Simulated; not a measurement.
The calculation used DFT PBE, scalar-relativistic, plane waves, PAW. All cells share a 420 eV cutoff and Γ-centred k meshes spaced at most about 0.3 Å⁻¹ (about 0.25 or finer for metals, 2π included). No spin polarisation.

These are static total energies at zero pressure.

Question: Order these relaxed structures of Ti3Br by energy, lowest first, with the energy over the lowest of them.
A.

```
Ti Br
1.0
     4.08409    0.00000    0.00000
     0.00000    4.08409    0.00000
     0.00000    0.00000    4.08409
Ti Br
3 1
Direct
  0.00000 0.50000 0.50000
  0.50000 0.00000 0.50000
  0.50000 0.50000 0.00000
  0.00000 0.00000 0.00000
```

B.

```
Ti Br
1.0
     4.27303    2.46704    1.07983
    -4.27303    2.46704    1.07983
     0.00000   -4.93407    1.07983
Ti Br
3 1
Direct
  0.36433 0.36433 0.77851
  0.36433 0.77851 0.36433
  0.77851 0.36433 0.36433
  0.99203 0.99203 0.99203
```

C.

```
Ti Br
1.0
     5.13508    0.00000    0.00000
     0.00000    5.13508    0.00000
     0.00000    0.00000    5.13508
Ti Br
6 2
Direct
  0.25000 0.00000 0.50000
  0.50000 0.75000 0.00000
  0.75000 0.00000 0.50000
  0.50000 0.25000 0.00000
  0.00000 0.50000 0.75000
  0.00000 0.50000 0.25000
  0.00000 0.00000 0.00000
  0.50000 0.50000 0.50000
```

Answer: B (0 meV/atom), C (208 meV/atom), A (331 meV/atom). Forms: B R3m; C Pm-3n; A Pm-3m. Counting Ti atoms around Br (those within 1.25 times the shortest such distance or 1.15 times the sum of covalent radii; a plus sign parts nearer from farther groups): B has Br 6+3; C has Br 12; A has Br 12. Origin: A and C, invented; B, invented, then shaken at random and relaxed again.

In R3m, Pm-3m an odd number of electrons in the primitive cell allows no gap without spin; a larger cell or a magnetic state could open one. A magnetic state wasn't ruled out in cells without spin, among them R3m. Cells relaxed within their symmetry can be saddle points. Some types were kept out of the candidates beforehand, so the set may lack a known form.
